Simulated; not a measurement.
Two free-standing sheets computed with a plane-wave code: BP (honeycomb monolayer, relaxed with r2SCAN, a = 3.204 Å); PbO₂ (1T monolayer, relaxed with r2SCAN, a = 3.369 Å). These are one-electron levels of isolated sheets against the vacuum level; interface dipoles and quasiparticle corrections are left out. Simulated, non-magnetic, generated structures, which need not be known phases.

```csv
level,BP valence top (eV),BP conduction bottom (eV),PbO2 valence top (eV),PbO2 conduction bottom (eV)
PBE,-5.11,-4.22,-8.06,-6.62
r2SCAN,-5.26,-4.18,-8.47,-6.74
HSE06,-5.42,-4.07,-9.20,-6.68
PBE0,-5.73,-3.78,-9.60,-6.36
```

**Work out the band offsets of the pair with HSE06.** Valence offset: -5.42 − (-9.20) = 3.78 eV, with BP on top. Conduction offset: |-4.07 − (-6.68)| = 2.61 eV, with PbO₂ lower.

**Which type of alignment is that, and where do carriers collect?** Type III: the conduction bottom of PbO₂ lies 1.26 eV below the valence top of BP, so charge would flow and shift the levels. All levels in the table give this type.

**What is the lattice mismatch?** (3.369 − 3.204)/3.204 = +5.1 %, so a stack forms a moiré pattern or strains both layers.

**Do the edges of PbO₂ straddle the water redox levels at pH 0, −4.44 and −5.67 eV?** The conduction bottom, -6.68 eV, lies 2.24 eV below H⁺/H₂, and the valence top, -9.20 eV, 3.53 eV below O₂/H₂O: no.

Where an edge lies off the special points, it is a point of the mesh or the k point where a search put PBE's edge or least direct gap, reused for the other functionals, whose own edges may lie a little apart; PBE's own value is read along its path and can be a few hundredths of an eV high.

The meshes of the hybrids are coarse, so their gaps aren't converged to the digits shown.

For some runs the program warns that the potential is rough where the density is thin, which bears on empty states near the vacuum.

Time and hardware: 12 timed runs behind this (inputs of 2 to 3 atoms) needed 2.6 to 70 s of wall time each (median 19 s), on 2 threads of AMD EPYC 7R13 (Zen 3), plus one NVIDIA H100 GPU for 8 of the runs. Of these: PBE band structure (2 runs), 2.6 to 4.3 s each on 2 threads; PBE relaxation (2 runs), 43 to 68 s each on one NVIDIA H100 GPU, with 2 threads. This isn't a like-for-like benchmark. The hosts were shared with other jobs. The program was a development build.
